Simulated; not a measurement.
Six crystals in the rock salt structure, computed with r²SCAN (plane waves, PAW datasets (generated hard set); cutoff 700 eV), no spin polarisation, no spin–orbit coupling, Fermi–Dirac smearing of 0.1 eV, k-spacing 0.18 to 0.20 Å⁻¹.

Rank them by bulk modulus, stiffest first.
A. SO
B. ZnO
C. NiO
D. SnO
E. CdO
F. LaO

C (235 GPa), B (193 GPa), E (148 GPa), A (140 GPa), F (133 GPa), D (102 GPa).

Model structures, not the usual forms at ambient conditions (metastable or hypothetical): SO, ZnO, SnO. The real material (NiO) is magnetic: without spin this is a model state, and volume, stiffness and gap can lie far from those of the magnetic ground state. The k-mesh is modest, so these values aren't fully converged in k. Potentials made with PBE were used with another functional.
